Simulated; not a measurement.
Level of theory: DFT PBE, scalar-relativistic, plane waves, PAW. Cutoff 420 eV, Γ-centred meshes of about 0.25 Å⁻¹ or finer for metals and 0.3 Å⁻¹ for insulators (2π included), Gaussian smearing. Collinear spin where magnetic atoms keep a moment.

Structures of Li2NiCl4, relaxed with PBE:

A. (ferromagnetic moments up to 1.5 μB)

Space group Cmmm (No. 65). a = 7.323 Å, b = 10.269 Å, c = 3.563 Å, α = 90.00°, β = 90.00°, γ = 90.00°
| atom | site | symmetry | x | y | z |
| --- | --- | --- | --- | --- | --- |
| Li | 4f | ..2/m | 0.2500 | 0.7500 | 0.5000 |
| Ni | 2a | mmm | 0.0000 | 0.0000 | 0.0000 |
| Cl | 4h | 2mm | 0.2239 | 0.0000 | 0.5000 |
| Cl | 4i | m2m | 0.5000 | 0.7354 | 0.0000 |

B. (ferromagnetic moments up to 1.5 μB)

Space group Fd-3m:1 (No. 227). a = 10.329 Å, b = 10.329 Å, c = 10.329 Å, α = 90.00°, β = 90.00°, γ = 90.00°
```json
{"atom": "Li", "site": "16d", "symmetry": ".-3m", "x": "0.1250", "y": "0.6250", "z": "0.1250"}
{"atom": "Ni", "site": "8a", "symmetry": "-43m", "x": "0.5000", "y": "0.0000", "z": "0.5000"}
{"atom": "Cl", "site": "32e", "symmetry": ".3m", "x": "0.8730", "y": "0.1270", "z": "0.1270"}
```

With PBE the energies per atom relative to A are: B +110 meV.

**Question.** What do the differences become with r2SCAN (500 eV) at these PBE geometries?

**Answer.** The order stays A < B.

| cell | group | coarse PBE screen (meV/atom, to 10) | PBE, fine mesh (meV/atom) | r2SCAN at the PBE cell (meV/atom) | r2SCAN pressure (GPa) | gap PBE (eV) | gap r2SCAN (eV) |
| --- | --- | --- | --- | --- | --- | --- | --- |
| A | Cmmm | 0 | 0 | 0 | -0.8 | 1.26 | 2.45 |
| B | Fd-3m | 100 | 110 | 183 | -1.0 | 0.00 | 0.00 |

Energies count from A, gaps are read on the mesh, and pressure is positive in compression.

Kohn–Sham gaps at this level usually fall short of measured ones. No Hubbard U is applied to the open shell of Ni. In such compounds a missing gap is often an artefact of a semilocal functional without U, since the open shell pins the Fermi level. With atoms moved at random, A came back. B had no clear such test and can be a saddle point.

Wall time of the runs, where recorded: PBE cell relaxation (2 runs, 7 to 14 atoms), 1.7 to 2.1 min each on one thread; r2SCAN single point (2 runs, 7 to 14 atoms), 75 s to 3.3 min each on one thread; PBE phonon run, 11 min on 3 threads. They ran on Intel Xeon 6975P-C (Granite Rapids). Launch command of the longest: `dft run input.yaml --threads 3 --pin off --max-ram 7680MiB --backend cpu --events-out ev --progress --plain --runs-dir out`. Each time covers all that its run computed. The hosts were shared, and the program was a development build.
